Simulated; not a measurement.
# LuCuTe2 (P-3m1): zero-pressure volume and bulk modulus with revPBE + D3(BJ)

An exercise on one series of results from a longer session: the logs are not shown, and one member is left open.

Program: an electronic-structure code. Level of theory: DFT revPBE + D3(BJ), scalar-relativistic, plane waves, PAW. These are calculated values, not measurements.

## The structure to begin with

The structure is trigonal, space group P-3m1 (No. 164). Conventional cell: a = 4.218 Å, b = 4.218 Å, c = 6.638 Å, α = 90.00°, β = 90.00°, γ = 120.00°. Around Cu (site symmetry -3m) lie 6 Te at 2.87 Å. Around Lu (site symmetry -3m) lie 6 Te at 3.03 Å and 2 Cu at 3.32 Å. Te (site symmetry 3m) is surrounded by 3 Cu at 2.87 Å and 3 Lu at 3.03 Å.

Coordinates:

```
Cu Lu Te
1.0
     4.21776    0.00000    0.00000
    -2.10888    3.65269    0.00000
     0.00000    0.00000    6.63799
Cu Lu Te
1 1 2
Direct
  0.00000 0.00000 0.50000
  0.00000 0.00000 0.00000
  0.33333 0.66667 0.27260
  0.66667 0.33333 0.72740
```

This cell comes from an earlier session at PBE: 25.566 Å³/atom at -0.17 GPa, on a 6×6×4 mesh, gap on the mesh 0.34 eV.

Set-up of the first run:

input.yaml reads:

```yaml
crystal:
  lattice:
    - [4.2177597338, 0.0, 0.0]
    - [-2.1088798669, 3.6526870765, 0.0]
    - [0.0, 0.0, 6.6379891826]
  atoms:
    - { symbol: Cu, position: [0.0, 0.0, 0.5] }
    - { symbol: Lu, position: [0.0, 0.0, 0.0] }
    - { symbol: Te, position: [0.3333333333, 0.6666666667, 0.2725999692] }
    - { symbol: Te, position: [0.6666666667, 0.3333333333, 0.7274000308] }
basis:
  ecutwfc: 420
  ecutrho_ratio: 4
kpoints:
  mp_grid: { grid: [6, 6, 4] }
hamiltonian:
  xc: revpbe
  dispersion: d3bj
scf:
  occupations: { method: gaussian, width: 0.05 }
output:
  forces: true
  stress: true
  eigenvalues: true
relax:
  f_tol: 0.02
  max_steps: 40
  cell: { stress_tol: 0.2, fix: [volume] }
```

Started as:

```bash
> dft run input.yaml --threads 4 --pin off --max-ram 6144MiB --backend cpu --events-out ev --progress --plain --runs-dir out
```

Steps of the session up to this table: At the given cell; Stepping to 24.865 Å³/atom; Stepping to 23.727 Å³/atom; Stepping to 23.720 Å³/atom; Volume × 0.98 of the new zero; Volume × 1.02 of the new zero; Volume × 0.96 of the new zero; Volume × 1.04 of the new zero.

One table of the session follows, with a row left open; its other results are not shown here.

| volume (Å³/atom) | energy (meV/atom) | pressure (GPa) |
| --- | --- | --- |
| 22.771 | 7.73 | 2.80 |
| 23.246 | 1.78 | 1.26 |
| 23.720 | 0.00 | 0.00 |
| 24.194 | ? | ? |
| 24.669 | 6.97 | -2.32 |

Estimate the missing values for volume (Å³/atom) = 24.194.

Worked estimate for «energy (meV/atom)». A straight line through the neighbours (23.720, 0.00) and (24.669, 6.97) gives 0.00 + (6.97 − 0.00) × (24.194 − 23.720) / (24.669 − 23.720) = 3.48; a parabola fitted to 3 rows on both sides gives 1.73.

The run gave: energy (meV/atom): 1.75; pressure (GPa): -1.21. In «energy (meV/atom)» the line misses by +1.73 and the parabola by -0.02.

volume (Å³/atom), energy (meV/atom) and a bar:
```
    22.77        7.7 ##############################
    23.25        1.8 #######
    23.72        0.0 
    24.19        1.7 #######
    24.67        7.0 ###########################
```

Timing: 9 of the runs behind this (inputs of 4 atoms) took 5 to 11 s of wall time each (median 9.5 s), on 4 threads of Arm Neoverse V1. Of these: PBE fixed-volume relaxation, 11 s. The hosts were shared, so the times are rough. The program was a development build.
